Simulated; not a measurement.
# Relaxation: La₃H₂

Run with:

```bash
dft run input.yaml --threads 2 --pin off --max-ram 3584MiB --backend cpu --events-out ev --progress --plain --runs-dir out
```

Input:

```yaml
crystal:
  lattice:
    - [1.248651, 5.482978, 5.131181]
    - [1.248651, -5.482978, 5.131181]
    - [5.738915, 0.0, -5.131181]
  atoms:
    - { symbol: H, position: [0.4302, 0.0404, 0.1253] }
    - { symbol: H, position: [0.9596, 0.5698, 0.3747] }
    - { symbol: H, position: [0.5698, 0.9596, 0.8747] }
    - { symbol: H, position: [0.0404, 0.4302, 0.6253] }
    - { symbol: La, position: [0.5, 0.5, 0.5] }
    - { symbol: La, position: [0.5, 0.5, 0.0] }
    - { symbol: La, position: [0.7404, 0.9568, 0.5034] }
    - { symbol: La, position: [0.0432, 0.2596, 0.9966] }
    - { symbol: La, position: [0.2596, 0.0432, 0.4966] }
    - { symbol: La, position: [0.9568, 0.7404, 0.0034] }
  symmetry: { tolerance: 0.0003 }
kpoints:
  mp_grid: { grid: [3, 3, 4], shift: [0, 0, 0] }
magnetization:
  spin_polarized: false
scf:
  occupations: { method: fermi_dirac }
  lower_state_search: "off"
hamiltonian:
  pseudopotentials: { kind: paw }
  xc: r2scan
basis:
  ecutwfc: 500
  fft_grid_basis: typed
relax:
  max_steps: 40
  cell: { p_target: 0.0 }
  f_tol: 0.03
output:
  forces: true
  stress: true
  eigenvalues: true
  bader: true
  populations: true
  elf: true
  write_potential: true
  volumetric_format: npy
  dos:
    e_range: [-12, 8]
    de: 0.05
    projected: { site_lists: { H: [H], La: [La] } }
  write_density: true
checkpoint:
  read: saved_state
```

Origin of the cell: a known structure type with other elements, at an estimated volume, so it need not be a known compound.

The smearing width isn't typed, so it takes its default of 0.1 eV.

The saved state is a converged single point of the same cell.

Steps («new basis» is an SCF on plane waves selected anew at the same cell):

```csv
step,ΔF (meV/atom),max force component (eV/Å),P (GPa),volume (Å³),SCF iterations,step was
1,0.0,0.743,-6.30,393.18,7,accepted
2,-251.2,0.806,-5.92,344.71,9,accepted
3,-476.9,0.801,-4.81,303.59,8,accepted
4,-638.2,0.687,-2.86,272.73,8,accepted
5,-732.7,0.529,-0.93,255.53,8,accepted
6,-799.9,0.410,0.13,249.48,8,accepted
7,-864.4,0.362,0.57,249.95,8,accepted
8,-934.2,0.368,0.11,251.75,9,accepted
9,-985.5,0.330,0.99,250.69,9,accepted
10,-1026.7,0.225,0.29,255.35,8,accepted
11,-1067.4,0.505,0.24,260.30,8,accepted
12,-1099.5,0.474,0.08,260.01,8,accepted
13,-1125.1,0.356,0.03,259.01,8,accepted
14,-1142.4,0.163,-0.13,259.42,8,accepted
15,-1145.9,0.081,0.09,253.62,7,accepted
16,-1146.7,0.052,0.00,255.35,7,accepted
17,-1146.9,0.038,0.02,254.94,7,accepted
18,-1147.0,0.026,0.02,254.32,8,accepted
19,-1147.1,0.005,0.01,254.56,6,accepted
20,-1146.7,0.005,0.00,254.56,7,new basis
```

Before:

Space group C2/c (No. 15); the run's cell has a = 7.613 Å, b = 7.613 Å, c = 7.698 Å, α = 109.09°, β = 109.09°, γ = 92.15°. Shortest distances: H–H 2.42 Å, H–La 3.36 Å.

The relaxed structure.

Space group C2/c (No. 15); the run's cell has a = 6.697 Å, b = 6.697 Å, c = 7.573 Å, α = 114.58°, β = 114.58°, γ = 58.50°. Shortest distances: H–La 2.35 Å, H–H 2.80 Å.

```
CELL_PARAMETERS angstrom
1.54305 3.27209 5.63571
1.54305 -3.27209 5.63571
5.46745 0.00000 -5.24038
ATOMIC_POSITIONS crystal
H 0.42554 0.14548 0.37493
H 0.85452 0.57446 0.12507
H 0.57446 0.85452 0.62507
H 0.14548 0.42554 0.87493
La 0.50000 0.50000 0.50000
La 0.50000 0.50000 0.00000
La 0.81436 0.82077 0.45108
La 0.17923 0.18564 0.04892
La 0.18564 0.17923 0.54892
La 0.82077 0.81436 0.95108
```

```yaml
Free_energy_lowered_by: 1146.7 meV/atom
Volume_change: -35.26 %
Final_pressure: 0.00 GPa
Relaxation_steps_listed: 20
Formation_energy_elements_under_the_same_functional_gases_as_molecules_uncorrected: -0.305 eV/atom
Gap_on_the_mesh: none (metal)
```

Caveats: no spin-orbit coupling, though heavy elements are present; the k mesh is coarse if the cell is a metal; the relaxation held the start's symmetry, so the end may be a saddle point.

It ran for 14 min on 2 threads of Arm Neoverse V1 (shared host), peak memory 1.8 GiB, from a saved density.
